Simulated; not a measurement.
## Equation of state of beryllium, omega (AlB2-type)

Theory: DFT, PBE, plane waves (420 eV) with PAW, scalar-relativistic.

The cell is scaled uniformly from the relaxed one, with fractional coordinates and shape fixed. Energies are extrapolated to zero smearing, pressures are those at the given smearing. Magnetic state: spin not included.

```tsv
V (Å³/atom)	E − E₀ (meV/atom)	P (GPa)
7.102	50.0	18.23
7.424	20.8	11.06
7.747	4.9	5.06
8.070	0.0	0.03
8.393	4.4	-4.19
8.715	16.7	-7.75
9.038	35.5	-10.76
```

Question: Fit a third-order Birch-Murnaghan equation.

Answer: V₀ = 8.07 Å³/atom, B₀ = 115 GPa, B₀′ = 3.4.

Time and hardware: 7 timed runs behind this (PBE equation of state) took 2.8 to 4 s of wall time each (median 3.2 s), on one thread of Intel Xeon Platinum 8259CL (Skylake/Cascade Lake). Shared hosts; development build.
